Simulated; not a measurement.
# TlBr (CsCl type): Wannier functions and tight-binding models, part 3 of 3

Aim: build maximally localised Wannier functions for TlBr (CsCl type) from several sets of trial orbitals, and check spreads and centres, and how well the models interpolate the bands. Plan: PBE, anion s p, 4×4×4; PBE, anion s p, 6×6×6; PBE, anion p, 4×4×4; PBE, cation s and anion p, disentangled, 4×4×4; r2SCAN, anion s p, 4×4×4; r2SCAN, anion p, 4×4×4; r2SCAN, cation s and anion p, disentangled, 4×4×4; HSE06, anion s p, 4×4×4; HSE06, anion p, 4×4×4 (level, trial orbitals, Wannier mesh).

Plane waves, PAW; no spin-orbit coupling unless a run is so named. Earlier steps stand in the parts before.

**6. r2SCAN, anion s p, 4×4×4**

Contents of input.yaml:

```yaml
crystal:
  lattice:
    - [3.9949064284, 0.0, 0.0]
    - [0.0, 3.9949064284, 0.0]
    - [0.0, 0.0, 3.9949064284]
  atoms:
    - { symbol: Tl, position: [0.0, 0.0, 0.0] }
    - { symbol: Br, position: [0.5, 0.5, 0.5] }
kpoints:
  mp_grid: { grid: [6, 6, 6] }
  band_path:
    path:
      - [[0.0, 0.0, 0.0], [1.696861712433e-50, 0.5, 3.213975894737e-35], [0.5, 0.5, -4.017469868421e-35], [0.0, 0.0, 0.0], [0.5, 0.5, 0.5], [1.696861712433e-50, 0.5, 3.213975894737e-35]]
      - [[0.5, 0.5, 0.5], [0.5, 0.5, -4.017469868421e-35]]
    npoints: 10
hamiltonian:
  xc: r2scan
scf:
  occupations: { method: fixed }
  n_extra_bands: 6
output:
  forces: false
  stress: false
  eigenvalues: true
  wannier:
    kmesh: [4, 4, 4]
    projections: [{ species: Br, l: s, shell: 4 }, { species: Br, l: p, shell: 4 }]
    minimise: true
    write_hr: true
    conv_tol: 1.0e-08
    max_iter: 3000
```

The run is started by

```console
$ dft run input.yaml --threads 4 --pin off --max-ram 3686MiB --backend cpu --events-out ev --progress --plain --runs-dir out
```

What it wrote (excerpt; [...] marks lines left out):

```text
Warning: RAYON_NUM_THREADS=4 ignored (pool sized by the plan → 4); use --threads N
scf.n_extra_bands = 6 over 10 filled bands (N_el = 20.0): the run solves 16 bands
[...]
Pseudopotentials: kind: paw
Pseudopotential: Tl, paw, valence charge 13, recommended cutoff 500 eV (meta_gga), Tl.paw
Pseudopotential: Br, paw, valence charge 7, recommended cutoff 500 eV (meta_gga), Br.paw
Functional definition: r2SCAN
[...]
Crystal: 2 atoms, lattice volume = 63.756 Å³
Basis set: ecut = 500 eV, 1647 PW (Γ), exchange–correlation on 120×120×120 points (64 copies of the dense FFT grid, shifted against one another)
[...]
  k-point 0: bands = ["-9.4593", "-5.7724", "-5.7724", "-5.5967", "-5.5967", "-5.5967", "0.1419", "3.3850", "3.3850", "3.3850", "12.2678", "12.2678", "12.3906", "12.3906", "12.3906", "16.5419"]
[...]
Wannier search: line search 1 of at most 3000: gauge-dependent spread (as the search counts it) 1.7262091 Å², largest recent change 1.2e-2 Å² and fall left 1.7e-6 Å² against conv_tol 1.0e-8 Å², 0 stops escaped
WARN: <dir> 62 periodic images of 62 elements of H(R) lie 4.88e-4 to 1.95e-3 Å beyond their element's nearest image, near the 9.77e-4 Å window within which an element is shared among its images; whether they share it moves the interpolated H(k) by 3.4e-2 eV (Frobenius norm, root mean [...]
```

Run time: 3.6 s. Hardware: 4 threads of Arm Neoverse N1, shared host; peak memory 0.4 GiB.

wannier.win names the bands that the functions span: 1, combinations of 7-10 (counted from 1; 10 are filled). Combinations are drawn from entangled bands, so such a model needn't follow any one band.

The head of wannier.spreads.toml:

```toml
omega_i_ang2 = 5.691735822106111
omega_d_ang2 = 0.00034804378658240585
omega_od_ang2 = 0.9283787056549266
omega_total_ang2 = 6.62046257154762
least_projectability = 0.9011812866864655
b_vectors_match_mmn = true
n_iter = 58
converged = true
rejected_fitted_steps = 0
```

The functions (centres in Å, on-site energies from the top of the filled bands):

```
n      x      y      z  spread (Å²)  on-site (eV)  nearest atoms  distance (Å)
1  1.715  1.714  1.714        1.636        -4.956            Br2          0.49
2  1.909  1.909  2.466        1.661        -4.714            Br2          0.49
3  2.466  1.910  1.909        1.662        -4.713            Br2          0.49
4  1.909  2.466  1.909        1.661        -4.714            Br2          0.49
```

Along the path each interpolated band stays within 0.02, 2.17, 0.74, 0.58 eV of the nearest computed level, from the lowest band up.

Misses of an eV or more mean that the model does not follow those bands.

**7. r2SCAN, anion p, 4×4×4**

input.yaml, as its differences from that of step 6:

```diff
@@ -26,3 +26,3 @@
     kmesh: [4, 4, 4]
-    projections: [{ species: Br, l: s, shell: 4 }, { species: Br, l: p, shell: 4 }]
+    projections: [{ species: Br, l: p, shell: 4 }]
     minimise: true
```

The run is started by

```console
$ dft run input.yaml --threads 4 --pin off --max-ram 3686MiB --backend cpu --events-out ev --progress --plain --runs-dir out
```

What it wrote (excerpt; [...] marks lines left out):

```text
Warning: RAYON_NUM_THREADS=4 ignored (pool sized by the plan → 4); use --threads N
scf.n_extra_bands = 6 over 10 filled bands (N_el = 20.0): the run solves 16 bands
[...]
[... 4 set-up lines as earlier in the session ...]
[...]
Crystal: 2 atoms, lattice volume = 63.756 Å³
[...]
Free energy (F): -14253.385729 eV
[...]
E sigma→0 (E₀):  -14253.385729 eV
Fermi energy:    4.699550 eV
[...]
--- Band table (eV; the first three rows and the last of 20) ---
  k-point 0: bands = ["-9.4593", "-5.7724", "-5.7724", "-5.5967", "-5.5967", "-5.5967", "0.1419", "3.3850", "3.3850", "3.3850", "12.2678", "12.2678", "12.3906", "12.3906", "12.3906", "16.5419"]
[...]
Wannier search: line search 1 of at most 3000: gauge-dependent spread (as the search counts it) 0.0381010 Å², largest recent change 6.9e-18 Å² and fall left 1.1e-22 Å² against conv_tol 1.0e-8 Å², 0 stops escaped
```

Run time: 3.6 s. Hardware: 4 threads of Arm Neoverse N1, shared host; peak memory 0.4 GiB.

wannier.win names the bands that the functions span: combinations of 7-10 (counted from 1; 10 are filled). Combinations are drawn from entangled bands, so such a model needn't follow any one band.

The head of wannier.spreads.toml:

```toml
omega_i_ang2 = 6.412070264737974
omega_d_ang2 = 0.00000000000000000000007187626056856964
omega_od_ang2 = 0.03810099260896225
omega_total_ang2 = 6.450171257346936
least_projectability = 0.8971874360212517
b_vectors_match_mmn = true
n_iter = 5
converged = true
rejected_fitted_steps = 0
```

The functions (centres in Å, on-site energies from the top of the filled bands):

```
n      x      y      z  spread (Å²)  on-site (eV)  nearest atoms  distance (Å)
1  1.997  1.997  1.997        2.150        -1.734            Br2          0.00
2  1.997  1.997  1.997        2.150        -1.734            Br2          0.00
3  1.997  1.997  1.997        2.150        -1.734            Br2          0.00
```

Along the path each interpolated band stays within 2.18, 0.70, 0.62 eV of the nearest computed level, from the lowest band up.

Misses of an eV or more mean that the model does not follow those bands.

**8. r2SCAN, cation s and anion p, disentangled, 4×4×4**

input.yaml, as its differences from that of step 7:

```diff
@@ -26,3 +26,3 @@
     kmesh: [4, 4, 4]
-    projections: [{ species: Br, l: p, shell: 4 }]
+    projections: [{ species: Tl, l: s, shell: 6 }, { species: Br, l: p, shell: 4 }]
     minimise: true
@@ -31 +31,6 @@
     max_iter: 3000
+    disentanglement: { window: [-5.3, 19.03], frozen_window: [2.2, 6.93] }
+  write_density: true
+  write_potential: true
+  elf: true
+  volumetric_format: npy
```

The run is started by

```console
$ dft run input.yaml --threads 4 --pin off --max-ram 3686MiB --backend cpu --events-out ev --progress --plain --runs-dir out
```

What it wrote (excerpt; [...] marks lines left out):

```text
Warning: RAYON_NUM_THREADS=4 ignored (pool sized by the plan → 4); use --threads N
scf.n_extra_bands = 6 over 10 filled bands (N_el = 20.0): the run solves 16 bands
[...]
[... 4 set-up lines as earlier in the session ...]
[...]
Crystal: 2 atoms, lattice volume = 63.756 Å³
[...]
Free energy (F): -14253.385729 eV
[...]
E sigma→0 (E₀):  -14253.385729 eV
Fermi energy:    4.699550 eV
[...]
--- Band table (eV; the first three rows and the last of 20) ---
  k-point 0: bands = ["-9.4593", "-5.7724", "-5.7724", "-5.5967", "-5.5967", "-5.5967", "0.1419", "3.3850", "3.3850", "3.3850", "12.2678", "12.2678", "12.3906", "12.3906", "12.3906", "16.5419"]
[...]
Wannier search: line search 1 of at most 3000: gauge-dependent spread (as the search counts it) 0.0859857 Å², largest recent change 6.6e-2 Å² and fall left 2.9e-5 Å² against conv_tol 1.0e-8 Å², 0 stops escaped
```

It took 6.3 s on 4 threads of Arm Neoverse N1, shared host; peak memory 0.4 GiB.

The windows are typed on the program's own energy scale, on which the last band filled by count tops at 4.70 eV.

The head of wannier.spreads.toml:

```toml
omega_i_ang2 = 7.767666543272128
omega_d_ang2 = 0.000000000000000000000000031385994022460265
omega_od_ang2 = 0.08596093468422947
omega_total_ang2 = 7.8536274779563575
least_projectability = 0.8002973157272758
b_vectors_match_mmn = true
n_iter = 8
converged = true
rejected_fitted_steps = 0
dis_converged = true
dis_n_iter = 56
dis_n_moved = 0
dis_level_miss = 0.010928924444436453
```

The functions (centres in Å, on-site energies from the top of the filled bands):

```
n      x      y      z  spread (Å²)  on-site (eV)  nearest atoms  distance (Å)
1  0.000  0.000  0.000        1.864        -3.435            Tl1          0.00
2  1.997  1.997  1.997        1.997        -1.773            Br2          0.00
3  1.997  1.997  1.997        1.997        -1.773            Br2          0.00
4  1.997  1.997  1.997        1.997        -1.773            Br2          0.00
```

Along the path each interpolated band stays within 0.21, 0.07, 0.05, 0.06 eV of the nearest computed level, from the lowest band up; bands outside the frozen window needn't match, and between the mesh's points a coarse mesh lets the others stray too.

**9. HSE06, anion s p, 4×4×4**

Contents of input.yaml:

```yaml
crystal:
  lattice:
    - [3.9949064284, 0.0, 0.0]
    - [0.0, 3.9949064284, 0.0]
    - [0.0, 0.0, 3.9949064284]
  atoms:
    - { symbol: Tl, position: [0.0, 0.0, 0.0] }
    - { symbol: Br, position: [0.5, 0.5, 0.5] }
kpoints:
  mp_grid: { grid: [4, 4, 4] }
  band_path:
    path:
      - [0.0, 0.0, 0.0]
      - [0.0, 0.5, 0.0]
      - [0.5, 0.5, 0.0]
      - [0.5, 0.5, 0.5]
      - [0.0, 0.0, 0.5]
    npoints: 1
hamiltonian:
  xc: hse06
scf:
  occupations: { method: fixed }
  n_extra_bands: 6
output:
  forces: false
  stress: false
  eigenvalues: true
  wannier:
    kmesh: [4, 4, 4]
    projections: [{ species: Br, l: s, shell: 4 }, { species: Br, l: p, shell: 4 }]
    minimise: true
    write_hr: true
    conv_tol: 1.0e-08
    max_iter: 3000
```

The run is started by

```console
$ dft run input.yaml --threads 4 --pin off --max-ram 3686MiB --backend cpu --events-out ev --progress --plain --runs-dir out
```

What it wrote (excerpt; [...] marks lines left out):

```text
Warning: RAYON_NUM_THREADS=4 ignored (pool sized by the plan → 4); use --threads N
scf.n_extra_bands = 6 over 10 filled bands (N_el = 20.0): the run solves 16 bands
[...]
[... 3 set-up lines as earlier in the session ...]
Functional definition: HSE06
[...]
davidson cushion auto → on  (no smearing: the cushion is to keep the highest requested band from converging to the state above it; pin scf.eigensolver.cushion to override)
[...]
  k-point 0: bands = ["-10.5117", "-6.9609", "-6.9609", "-6.7986", "-6.7986", "-6.7986", "-0.2806", "2.9571", "2.9571", "2.9571", "12.3649", "12.3649", "12.7583", "12.7583", "12.7583", "16.7353"]
[...]
Wannier search: line search 1 of at most 3000: gauge-dependent spread (as the search counts it) 1.7378389 Å², largest recent change 1.2e-2 Å² and fall left 1.8e-6 Å² against conv_tol 1.0e-8 Å², 0 stops escaped
WARN: <dir> 76 periodic images of 76 elements of H(R) lie 4.88e-4 to 1.95e-3 Å beyond their element's nearest image, near the 9.77e-4 Å window within which an element is shared among its images; whether they share it moves the interpolated H(k) by 3.2e-2 eV (Frobenius norm, root mean [...]
```

Run time: 48 s. Hardware: 4 threads of Arm Neoverse N1, shared host; peak memory 0.93 GiB.

wannier.win names the bands that the functions span: 1, combinations of 7-10 (counted from 1; 10 are filled). Combinations are drawn from entangled bands, so such a model needn't follow any one band.

The head of wannier.spreads.toml:

```toml
omega_i_ang2 = 5.500409224844589
omega_d_ang2 = 0.0004180577346817699
omega_od_ang2 = 0.9296082047507981
omega_total_ang2 = 6.430435487330069
least_projectability = 0.9181639398057663
b_vectors_match_mmn = true
n_iter = 56
converged = true
rejected_fitted_steps = 0
```

The functions (centres in Å, on-site energies from the top of the filled bands):

```
n      x      y      z  spread (Å²)  on-site (eV)  nearest atoms  distance (Å)
1  1.714  1.713  1.713        1.590        -5.422            Br2          0.49
2  1.909  1.909  2.468        1.614        -5.166            Br2          0.49
3  2.468  1.909  1.909        1.614        -5.165            Br2          0.49
4  1.908  2.468  1.909        1.614        -5.166            Br2          0.49
```

**10. HSE06, anion p, 4×4×4**

input.yaml, as its differences from that of step 9:

```diff
@@ -29,3 +29,3 @@
     kmesh: [4, 4, 4]
-    projections: [{ species: Br, l: s, shell: 4 }, { species: Br, l: p, shell: 4 }]
+    projections: [{ species: Br, l: p, shell: 4 }]
     minimise: true
```

The run is started by

```console
$ dft run input.yaml --threads 4 --pin off --max-ram 3686MiB --backend cpu --events-out ev --progress --plain --runs-dir out
```

What it wrote (excerpt; [...] marks lines left out):

```text
Warning: RAYON_NUM_THREADS=4 ignored (pool sized by the plan → 4); use --threads N
scf.n_extra_bands = 6 over 10 filled bands (N_el = 20.0): the run solves 16 bands
[...]
[... 4 set-up lines as earlier in the session ...]
[...]
Frozen-core exchange: fock
[...]
E sigma→0 (E₀):  -14234.383289 eV
Fermi energy:    4.511040 eV
[...]
--- Band table (eV; the first three rows and the last of 10) ---
  k-point 0: bands = ["-10.5117", "-6.9609", "-6.9609", "-6.7986", "-6.7986", "-6.7986", "-0.2806", "2.9571", "2.9571", "2.9571", "12.3649", "12.3649", "12.7583", "12.7583", "12.7583", "16.7353"]
[...]
Wannier search: line search 1 of at most 3000: gauge-dependent spread (as the search counts it) 0.0336520 Å², largest recent change 3.5e-17 Å² and fall left 3.9e-22 Å² against conv_tol 1.0e-8 Å², 0 stops escaped
```

Wall time 47 s (4 threads of Arm Neoverse N1, shared host); peak memory 0.93 GiB.

wannier.win names the bands that the functions span: combinations of 7-10 (counted from 1; 10 are filled). Combinations are drawn from entangled bands, so such a model needn't follow any one band.

The head of wannier.spreads.toml:

```toml
omega_i_ang2 = 6.225226260417376
omega_d_ang2 = 0.000000000000000000000000005821233672023471
omega_od_ang2 = 0.0336520434904255
omega_total_ang2 = 6.258878303907801
least_projectability = 0.9137802651579078
b_vectors_match_mmn = true
n_iter = 5
converged = true
rejected_fitted_steps = 0
```

The functions (centres in Å, on-site energies from the top of the filled bands):

```
n      x      y      z  spread (Å²)  on-site (eV)  nearest atoms  distance (Å)
1  1.997  1.997  1.997        2.086        -2.060            Br2          0.00
2  1.997  1.997  1.997        2.086        -2.060            Br2          0.00
3  1.997  1.997  1.997        2.086        -2.060            Br2          0.00
```

**11. Comparison**

```
                                              run  functions  total spread (Å²)  invariant part (Å²)  mean spread (Å²)  largest miss of a band (eV)   time
                            PBE, anion s p, 4×4×4          4              6.943                6.012             1.736                         2.32    2 s
                            PBE, anion s p, 6×6×6          4              8.140                7.196             2.035                         2.29  2.5 s
                              PBE, anion p, 4×4×4          3              6.761                6.712             2.254                         2.32    2 s
   PBE, cation s and anion p, disentangled, 4×4×4          4              7.881                7.787             1.970                         0.51  3.7 s
                         r2SCAN, anion s p, 4×4×4          4              6.620                5.692             1.655                         2.17  3.6 s
                           r2SCAN, anion p, 4×4×4          3              6.450                6.412             2.150                         2.18  3.6 s
r2SCAN, cation s and anion p, disentangled, 4×4×4          4              7.854                7.768             1.963                         0.21  6.3 s
                          HSE06, anion s p, 4×4×4          4              6.430                5.500             1.608                  not checked   48 s
                            HSE06, anion p, 4×4×4          3              6.259                6.225             2.086                  not checked   47 s
```

**12. What came out**

This closing draws on all 3 parts.

| quantity | value |
| --- | --- |
| total spread, PBE, anion s p, 4×4×4 | 6.94 Å² over 4 functions |
| total spread, PBE, anion s p, 6×6×6 | 8.14 Å² over 4 functions |
| total spread, PBE, anion p, 4×4×4 | 6.76 Å² over 3 functions |
| total spread, PBE, cation s and anion p, disentangled, 4×4×4 | 7.88 Å² over 4 functions |
| total spread, r2SCAN, anion s p, 4×4×4 | 6.62 Å² over 4 functions |
| total spread, r2SCAN, anion p, 4×4×4 | 6.45 Å² over 3 functions |
| total spread, r2SCAN, cation s and anion p, disentangled, 4×4×4 | 7.85 Å² over 4 functions |
| total spread, HSE06, anion s p, 4×4×4 | 6.43 Å² over 4 functions |
| total spread, HSE06, anion p, 4×4×4 | 6.26 Å² over 3 functions |
| centres of the first set | 0.49 Å from the nearest atom |

In words: With PBE, anion s p, 4×4×4 the 4 functions move off the atoms, with a mean spread of 1.74 Å²; 87 % of the total is gauge invariant. The total spread goes from 6.94 Å² on 4×4×4 to 8.14 Å² on 6×6×6: finite differences in k understate it on coarse meshes, while the largest miss of a band goes from 2.32 to 2.29 eV. On one set and mesh the functional gives 6.94 (PBE), 6.62 (r2SCAN), 6.43 (HSE06) Å². The disentangled models miss some band by up to 0.5 eV, which may lie outside their frozen windows.
